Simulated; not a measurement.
Two states of BaCrF6

```
Ba F Cr
1.0
     3.56663    2.07150    2.51464
    -3.63969    2.25982    2.45970
     0.12656   -4.31545    2.47306
Ba F Cr
1 6 1
Direct
  0.53547 0.50797 0.53020
  0.24402 0.87592 0.26560
  0.24600 0.26025 0.89806
  0.90567 0.25596 0.25104
  0.73177 0.04442 0.76009
  0.07882 0.72358 0.73910
  0.73457 0.71767 0.08589
  0.98668 0.99905 0.99052
```

Level: r2SCAN, with U_eff = 3.83 eV on Cr d (all-electron-ortho-atomic projectors); 500 eV; 4×4×4 (shifted by 0.5, 0.5, 0.5 steps) mesh; fermi-dirac occupations (width 0.1 eV); the program, fixed geometry.

State A: no moments (no spin polarisation). State B: Cr8 up (collinear spin).

Task: Which state is lower, and how do they differ?

Result: State B is lower by 269.3 meV an atom at zero smearing.

| state | free energy (meV/atom) | largest moment in a small sphere (μB) | net moment (μB/cell) | gap on mesh (eV) | pressure (GPa) | largest force (eV/Å) |
| --- | --- | --- | --- | --- | --- | --- |
| A | 269.2 | 0.00 | 0.00 | 1.42 | 1.7 | 5.63 |
| B | 0.0 | 1.54 | 2.00 | 1.89 | 2.2 | 5.94 |

Origin: a strained cell with displaced atoms, so it need not be a known compound. Caveats: an odd or shifted mesh can miss the band edges, so this level's true gap may be smaller; atoms or cell far from equilibrium.

Run times: of two timed runs behind this (inputs of 8 atoms), the shorter needed 2.5 min of wall time and the longer 4.4 min, on one thread (processor not recorded). The program was a development build.
